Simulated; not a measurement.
A trial cell of ScWSe2O2, before relaxation:

```
CELL_PARAMETERS angstrom
4.02802 0.00000 0.00000
0.00000 4.08799 0.00000
0.00000 0.00000 7.08020
ATOMIC_POSITIONS crystal
Sc 0.50000 0.50000 0.16486
W 0.50000 0.00000 0.66771
Se 0.50000 0.50000 0.82720
Se 0.50000 0.00000 0.34017
O 0.00000 0.00000 0.99661
O 0.00000 0.50000 0.50345
```

Computed with an electronic-structure code, DFT PBE, scalar-relativistic, plane waves, PAW. Cutoff 420 eV, Gaussian smearing, Γ-centred meshes. Cell and atoms relax first on a coarse mesh, the cell is then made exact in the group found at 0.06 to 0.08 Å, and last on a converged mesh; the steps can't lower the symmetry of their start. No spin polarisation.

A guess keeps its type if space group and coordination stay and the shape of the cell changes little (axis ratios within about 15 %, angles within 6°); the volume may change.

Problem. Does this structure survive the relaxation?

Solution. It doesn't keep its type. The symmetry stays Pmm2 (No. 25). The volume per atom shrinks by 20.9 %, from 19.4 to 15.4 Å³. The shortest distance goes from 2.32 Å (W–Se) to 2.13 Å (Sc–O). Counting neighbours within 15 % of an atom's shortest distance, the start has O 12, Sc 3, Se 3, W 3 and the end O 4, Sc 4, Se 2/13, W 4. In detail, at the end Sc has 4 O at 2.13 Å, 2 Se at 2.86 Å, 4 Sc at 2.94–3.02 Å and 1 Se at 3.17 Å; around W lie 4 O at 2.17 Å, 2 Se at 2.50 Å, 1 Se at 2.81 Å and 4 W at 2.94–3.02 Å; Se on its first site is surrounded by 2 W at 2.50 Å, 2 O at 2.92 Å, 4 Se at 2.94–3.02 Å and 1 Sc at 3.17 Å; around O on its first site lie 4 Sc at 2.13 Å, 4 O at 2.94–3.02 Å and 2 Se at 3.12 Å; 2 more sites not described.

```cif
data_structure
_symmetry_space_group_name_H-M 'Pmm2'
_symmetry_Int_Tables_number 25
_cell_length_a 2.9372
_cell_length_b 3.0199
_cell_length_c 10.3997
_cell_angle_alpha 90.000
_cell_angle_beta 90.000
_cell_angle_gamma 90.000
_cell_volume 92.25
loop_
_atom_site_label
_atom_site_type_symbol
_atom_site_symmetry_multiplicity
_atom_site_Wyckoff_symbol
_atom_site_fract_x
_atom_site_fract_y
_atom_site_fract_z
_atom_site_occupancy
Sc1 Sc 1 d 0.50000 0.50000 0.10771 1
W1 W 1 c 0.50000 0.00000 0.61128 1
Se1 Se 1 d 0.50000 0.50000 0.80334 1
Se2 Se 1 c 0.50000 0.00000 0.34092 1
O1 O 1 a 0.00000 0.00000 0.07581 1
O2 O 1 b 0.00000 0.50000 0.56093 1
```

Energies over the elements count from the elements' standard structures at the same level (O₂ as a molecule), with no fitted energy shifts.

Problem. At what energy does it end?

Solution. −1.33 eV/atom.

The last run used a 10×10×4 mesh (in the run's order of axes) for its 6-atom cell and Gaussian smearing of 0.10 eV. Spin–orbit coupling, which can matter for W, is left out. An odd number of electrons in the primitive cell allows no gap without spin; a larger cell or a magnetic state could open one. The reference form of Se is held partly by dispersion forces, which this level lacks. A structure relaxed within its symmetry needn't be a true minimum. Another cell of the same search, in Fmm2, lies 228 meV/atom lower, so this cell isn't the stable form at this level.

In counts of neighbours, a slash parts the counts of unlike sites.

Time and hardware: 5 of the runs behind this (inputs of 6 atoms; 1 unconverged or failed) lasted 14 s to 4.4 min of wall time each (median 67 s), on one thread of AMD EPYC 9R14 (Zen 4). Among them: PBE single point, 14 s; PBE cell relaxation (3 runs), 67 s to 4.4 min each. Launch command: `dft run input.yaml --threads 1 --pin off --max-ram 2560MiB --backend cpu --events-out ev --progress --plain --runs-dir out`. The times give a sense of scale, and aren't a controlled comparison. The hosts were shared with other jobs. The program was a development build.
